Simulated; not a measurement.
Computed with an electronic-structure code, DFT PBE, scalar-relativistic, plane waves, PAW. Settings: cutoff 420 eV, Γ-centred meshes spaced at most about 0.3 Å⁻¹, and about 0.25 Å⁻¹ or finer for metals (2π included), Gaussian smearing. No spin polarisation.

All energies are static (0 K, no zero-point motion).

Two forms of Li4ZrN2 were relaxed alike.

A.

```
CELL_PARAMETERS angstrom
5.68258 -1.80793 0.00000
5.68258 1.80793 0.00000
-1.94389 0.00000 4.63269
ATOMIC_POSITIONS crystal
Li 0.86959 0.86959 0.87855
Li 0.96776 0.96776 0.51438
Li 0.52879 0.52879 0.12189
Li 0.62619 0.62619 0.76110
Zr 0.22484 0.22484 0.29738
N 0.06660 0.06660 0.93683
N 0.71622 0.71622 0.48986
```

B.

```
CELL_PARAMETERS angstrom
3.26692 0.00000 0.00000
-1.63346 2.82924 0.00000
0.00000 0.00000 9.46614
ATOMIC_POSITIONS crystal
Li 0.33333 0.66667 0.37007
Li 0.66667 0.33333 0.21078
Li 0.33333 0.66667 0.62992
Li 0.66667 0.33333 0.78922
Zr 0.00000 0.00000 0.00000
N 0.33333 0.66667 0.14239
N 0.33333 0.66667 0.85761
```

Question: Which would you expect to be lower, and how large is the difference?

Answer: A is lower, by 21 meV/atom. A has space group Cm (No. 8), 13.6 Å³/atom and a gap of 0.19 eV on its mesh; B has space group P-6m2 (No. 187), 12.5 Å³/atom and no gap. Counting Li or Zr atoms around N (for each partner element, those within 1.25 times its shortest distance or 1.15 times the sum of covalent radii, where it is the nearest in units of that sum or under 1.3; a plus sign parts groups by distance over the sum of covalent radii; a slash parts the counts of unlike sites), A has N 2+3/1+6 and B has N 7. The lower one is the more open, so pressure narrows the difference. Both come from invented guesses. The lowest form computed isn't among them: it has space group P-3m1 (No. 164), 12.2 Å³/atom and lies 83 meV/atom below the best shown.

The k mesh leaves some 4 meV/atom of noise in the energy of each metallic cell. Kohn–Sham gaps at this level usually fall short of measured ones. Cells relaxed within their symmetry can be saddle points. Some types were kept out of the candidates beforehand, so the set may lack a known form.
